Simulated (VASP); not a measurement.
Crystal: InGaO2.

```
CELL_PARAMETERS angstrom
3.84307 0.00000 0.00000
0.00000 2.22082 3.00301
0.00000 -2.22082 3.00301
ATOMIC_POSITIONS crystal
In 0.00000 0.00243 0.00243
Ga 0.50000 0.61388 0.61388
O 0.50000 0.45462 0.15407
O 0.50000 0.15407 0.45462
```

The cell was built by a generator and needn't be a form met in nature.

* Program: VASP 6.6.1
* Task: relaxation of cell and atoms
* Functional: PBE
* Potentials or basis: VASP PAW PBE potentials, release 64 (In_d, Ga_d, O)
* Cutoff: 520 eV
* k mesh: 4 × 4 × 4
* Occupations: gaussian, width 0.15 eV
* Spin: no spin polarisation

At the start: pressure 45.7 GPa; volume 12.81 Å³/atom.

Task: Where does the relaxation end?

Result: Over 22 steps the energy falls by 1291.1 meV/atom and the volume is 15.48 Å³/atom (+20.8 %); space group Amm2 (No. 38, to 0.05 Å).

The path:
```csv
step,energy change (eV),largest force (eV/Å),pressure (GPa),volume (Å³)
1,0.0000,5.6674,45.70,51.26
2,-2.4627,1.9799,-15.98,82.95
3,-3.1003,2.6765,-4.74,69.35
4,-3.1034,2.5251,-6.92,70.61
5,-3.1043,2.5860,-6.34,70.11
6,-4.1854,1.0663,-5.18,67.37
7,-4.3888,1.9302,-2.15,66.12
8,-4.4064,2.3800,-0.82,65.64
9,-4.8062,1.6795,-3.26,63.77
10,-4.9289,0.7561,-2.75,61.71
11,-4.9313,1.0346,-2.73,62.09
12,-5.0289,0.9851,5.17,58.58
13,-5.0598,0.4523,1.77,59.64
14,-5.1290,0.2609,0.36,60.77
15,-5.1438,0.2016,-0.32,61.41
16,-5.1445,0.1955,-0.38,61.55
17,-5.1540,0.1546,-0.41,61.32
18,-5.1561,0.1991,0.45,60.93
19,-5.1573,0.2392,1.35,61.05
20,-5.1609,0.1161,0.97,61.27
21,-5.1633,0.0583,0.77,61.48
22,-5.1644,0.0575,0.40,61.91
```

Final structure:
```yaml
crystal:
  lattice:
    - [4.25332, 0.00000, 0.00000]
    - [0.00000, 2.66328, 2.73277]
    - [0.00000, -2.66328, 2.73277]
  atoms:
    - { symbol: In, position: [0.00000, 0.04916, 0.04916] }
    - { symbol: Ga, position: [0.50000, 0.55399, 0.55399] }
    - { symbol: O, position: [0.50000, 0.56603, 0.05582] }
    - { symbol: O, position: [0.50000, 0.05582, 0.56603] }
```

Caveat: the k mesh is coarse (spacing up to 0.44 Å⁻¹), so the values aren't converged; the volume moved by over 15 % at a fixed basis, so the end points are rough.

Time and hardware: the PBE cell relaxation behind this (4 atoms in its input) took 2.1 min of wall time on one MPI rank of Intel Xeon Platinum 8488C (Sapphire Rapids). The command was `mpirun -np 1 vasp_std > vasp.out`. The host was shared with other jobs, which can slow a run.
